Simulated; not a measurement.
# Forms of CdTe₂Pb₃: one energy to predict

Method: DFT PBE, scalar-relativistic, plane waves, PAW. All cells share a 420 eV cutoff and Γ-centred k meshes spaced at most about 0.3 Å⁻¹ (about 0.25 or finer for metals, 2π included). No spin polarisation.

All energies are static (0 K, no zero-point motion). Rows are sorted by volume; energies count from the lowest form computed. Coordination counts Te atoms around Cd and Pb (those within 1.25 times the shortest such distance or 1.15 times the sum of covalent radii; a plus sign parts nearer from farther groups; the shortest distance is added where it is long for a bond; a slash parts the counts of unlike sites).

```
row   form    source  atoms                                coordination  V (Å³/atom)  gap on mesh (eV)  ΔE (meV/atom)
  1   P4mm  invented      6  Cd 4+1 from 3.5 Å, Pb 4/1+4 from 3.4 Å/4+1         31.6                 0             86
  2  P-4m2  invented      6          Cd 4 from 3.8 Å, Pb 4 from 3.8 Å/5         32.7                 0             22
  3   C2/m  invented      6                   Cd 2+6 from 4.2 Å, Pb 2/5         33.7                 0              0
  4  P-3m1  invented      6                     Cd 6 from 4.8 Å, Pb 3/6         33.7                 0             38
  5  P-62m  invented      6                      Cd 12 from 5.0 Å, Pb 4         38.5                 0              ?
```

The cell of row 5:

```cif
data_structure
_symmetry_space_group_name_H-M 'P-62m'
_symmetry_Int_Tables_number 189
_cell_length_a 7.6308
_cell_length_b 7.6308
_cell_length_c 4.5866
_cell_angle_alpha 90.000
_cell_angle_beta 90.000
_cell_angle_gamma 120.000
_cell_volume 231.29
loop_
_atom_site_label
_atom_site_type_symbol
_atom_site_symmetry_multiplicity
_atom_site_Wyckoff_symbol
_atom_site_fract_x
_atom_site_fract_y
_atom_site_fract_z
_atom_site_occupancy
Cd1 Cd 1 b 0.00000 0.00000 0.50000 1
Te1 Te 2 c 0.33333 0.66667 0.00000 1
Pb1 Pb 3 g 0.41304 0.00000 0.50000 1
```

Problem. How far above the lowest form does the open row lie?

Solution. 129 meV/atom, which puts it above row 1, the highest in the table. Counting Te atoms around Cd and Pb, row 5 has Cd 12 from 5.0 Å, Pb 4 and the lowest form (row 3) has Cd 2+6 from 4.2 Å, Pb 2/5.

An observed structure of this formula, if there is one, may be missing.

Weakly bound directions are ill-defined at this level, which has no dispersion term (P4mm), and this can change margins and order among such cells. These runs have no spin–orbit coupling, which can matter for Pb and Te. Cells relaxed within their symmetry can be saddle points. Some candidate types were left out of the draw beforehand, so a known form may be missing.
